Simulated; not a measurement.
Theory: DFT PBE, scalar-relativistic, plane waves, PAW. Settings: cutoff 420 eV, Γ-centred meshes spaced at most about 0.3 Å⁻¹, and about 0.25 Å⁻¹ or finer for metals (2π included), Gaussian smearing. No spin polarisation in the final relaxations.

Temperature and zero-point effects are left out.

Two forms of SnGeTe₂ were relaxed alike.

A.

```yaml
crystal:
  lattice:
    - [2.18523, 1.26164, 7.38535]
    - [-2.18523, 1.26164, 7.38535]
    - [0.00000, -2.52328, 7.38535]
  atoms:
    - { symbol: Sn, position: [0.49941, 0.49941, 0.49941] }
    - { symbol: Ge, position: [0.99934, 0.99934, 0.99934] }
    - { symbol: Te, position: [0.26694, 0.26694, 0.26694] }
    - { symbol: Te, position: [0.75531, 0.75531, 0.75531] }
```

B.

```yaml
crystal:
  lattice:
    - [4.40293, 0.00000, 0.00000]
    - [0.00000, 4.40293, 0.00000]
    - [0.00000, 0.00000, 6.22418]
  atoms:
    - { symbol: Sn, position: [0.50000, 0.50000, 0.50000] }
    - { symbol: Ge, position: [0.00000, 0.00000, 0.00000] }
    - { symbol: Te, position: [0.00000, 0.00000, 0.50000] }
    - { symbol: Te, position: [0.50000, 0.50000, 0.00000] }
```

**Question.** Which arrangement of the elements on these sites is preferred, and by what margin?

**Answer.** A is lower, by 30 meV/atom. The two share one framework of sites and differ in which element sits where. A has Sn and Ge ordered on rock salt sites, space group R3m (No. 160), 30.5 Å³/atom and a gap of 0.44 eV on its mesh; B has Sn and Ge ordered on rock salt sites, space group P4/mmm (No. 123), 30.2 Å³/atom and no gap. Counting Ge or Te atoms around Sn (for each partner element, those within 1.25 times its shortest distance or 1.15 times the sum of covalent radii, where it is the nearest in units of that sum or under 1.3), A and B both have Sn 6. Both come from invented guesses.

These runs have no spin–orbit coupling, which can matter for Te. Kohn–Sham gaps at this level usually fall short of measured ones. The missing spin–orbit coupling can work the other way here. Cells relaxed within their symmetry can be saddle points.

Of two of the runs behind this (PBE cell relaxation; inputs of 4 atoms), the shorter took 74 s of wall time and the longer 6.2 min, on one thread of Intel Xeon Platinum 8488C (Sapphire Rapids). Launch command: `dft run input.yaml --threads 1 --pin off --max-ram 2560MiB --backend cpu --events-out ev --progress --plain --runs-dir out`. The hosts were shared, so the times are rough. The program was a development build.
